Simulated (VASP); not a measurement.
Set up this calculation in VASP 6.6.1, as the native input.

```yaml
Task: work function
Functional: PBE
Potentials_or_basis: VASP PAW PBE potentials, release 64 (Ba_sv, O, Zr_sv)
Cutoff: 520 eV
k_mesh: 6 × 6 × 1
Occupations: gaussian, width 0.03 eV
Spin: no spin polarisation
Dipole_correction: yes
Further_INCAR_settings: ALGO = Normal; EDIFF = 1e-07
```

The structure of BaZrO3 lies in POSCAR:

```
BaZrO3                                  
1.0
    4.2000000000      0.0000000000      0.0000000000
    0.0000000000      4.2000000000      0.0000000000
    0.0000000000      0.0000000000     20.3000000000
  Ba              O               Zr            
     2     6     2
Direct
     0.0000000000000000    0.0000000000000000    0.3506363418993102
     0.0000000000000000    0.0000000000000000    0.5593106144856650
     0.5000000000000000    0.5000000000000000    0.3434790964303072
     0.0000000000000000    0.5000000000000000    0.4461115960141313
     0.5000000000000000    0.0000000000000000    0.4461115960141313
     0.5000000000000000    0.5000000000000000    0.5532846656713748
     0.0000000000000000    0.5000000000000000    0.6543608001461984
     0.5000000000000000    0.0000000000000000    0.6543608001461984
     0.5000000000000000    0.5000000000000000    0.4442065300993285
     0.5000000000000000    0.5000000000000000    0.6515862290933564
```

The cell was built by a generator and needn't be a form met in nature.

These files were run (other wordings do the same):

INCAR

```
SYSTEM = BaZrO3
PREC = Accurate ; ENCUT = 520
EDIFF = 1E-7 ; ISMEAR = 0
SIGMA = 0.03 ; LREAL = .False.
LASPH = .True. ; NELM = 100
ALGO = Normal ; ISIF = 2
LWAVE = .False. ; LCHARG = .True.
LDIPOL = .True. ; IDIPOL = 3
DIPOL = 0.5 0.5 0.510 ; GGA = PE
LVHAR = .True. ; LVACPOTAV = .True.
KPAR = 4
```

KPOINTS

```
regular mesh
0
Gamma
  6 6 1
  0 0 0
```

Potentials or basis: VASP PAW PBE potentials, release 64 (Ba_sv, O, Zr_sv).

Launch:

```console
$ cat potpaw_PBE.64/Ba_sv/POTCAR potpaw_PBE.64/O/POTCAR potpaw_PBE.64/Zr_sv/POTCAR > POTCAR
$ mpirun -np 4 vasp_std > vasp.out
```

Results of the run:

The largest force is 0.008 eV/Å, the band gap on the k mesh is 2.16 eV, indirect (least direct gap 2.70 eV) and the ionisation potential of the upper face is 4.82 eV.

Caveat: spin-orbit coupling is left out, which moves the levels of the heavy elements.

It took 2.3 min on 4 MPI ranks on Intel(R) Xeon(R) Platinum 8259CL CPU @ 2.50GHz (Skylake/Cascade Lake), with other jobs on the host, peak memory 0.53 GiB a rank.
